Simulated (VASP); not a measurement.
Set up this calculation in VASP 6.6.1, as the native input.

- Task: relaxation of the atoms
- Functional: PBE
- Dispersion: D3(BJ)
- Potentials or basis: VASP PAW PBE potentials, release 64 (Ba_sv, O)
- Cutoff: 520 eV
- k mesh: 7 × 7 × 1
- Occupations: gaussian, width 0.03 eV
- Spin: no spin polarisation
- Dipole correction: yes
- Further INCAR settings: ALGO = Fast; EDIFF = 1e-06; IBRION = 2; EDIFFG = -0.01; NSW = 90

The structure of BaO lies in POSCAR:

```
BaO
1.0
    3.9379907700      0.0000000000      0.0000000000
    0.0000000000      3.9379907700      0.0000000000
    0.0000000000      0.0000000000     27.9229000000
Ba O
6 6
Direct
    0.0000000000      0.0000000000      0.2506902900
    0.5000000000      0.5000000000      0.3504141800
    1.0000000000      1.0000000000      0.4501380600
    0.5000000000      0.5000000000      0.5498619400
    1.0000000000      1.0000000000      0.6495858200
    0.5000000000      0.5000000000      0.7493097100
    0.5000000000      0.5000000000      0.2506902900
    0.0000000000      1.0000000000      0.3504141800
    0.5000000000      0.5000000000      0.4501380600
    0.0000000000      1.0000000000      0.5498619400
    0.5000000000      0.5000000000      0.6495858200
    0.0000000000      1.0000000000      0.7493097100
```

The cell was built by a generator and needn't be a form met in nature.

The input as run:

INCAR

```
PREC = Accurate
ENCUT = 520
EDIFF = 1E-6
ISMEAR = 0
SIGMA = 0.03
LREAL = F
LASPH = T
NELM = 120
ALGO = Fast
ISIF = 2
LWAVE = F
LCHARG = F
LDIPOL = T
IDIPOL = 3
DIPOL = 0.5 0.5 0.500
GGA = PE
IVDW = 12
IBRION = 2
NSW = 90
EDIFFG = -0.01
KPAR = 4
```

KPOINTS

```
Automatic mesh
0
Gamma
  7 7 1
```

Potentials or basis: VASP PAW PBE potentials, release 64 (Ba_sv, O).

The run is started by

```console
$ cat potpaw_PBE.64/Ba_sv/POTCAR potpaw_PBE.64/O/POTCAR > POTCAR
$ mpirun -np 4 vasp_std > vasp.out
```

It gave:

```
Energy gained by relaxing    : 9.7 meV/atom
Ionic steps                  : 12
Largest force after relaxing : 0.010 eV/Å
Band gap on the k mesh       : 2.10 eV, indirect (least direct gap 2.16 eV)
Dispersion energy per atom   : -0.187 eV
```

Caveat: spin-orbit coupling is left out, which moves the levels of the heavy elements.

It took 22 min on 4 MPI ranks on Intel(R) Xeon(R) Platinum 8488C (Sapphire Rapids), on a shared host, peak memory 0.61 GiB a rank.
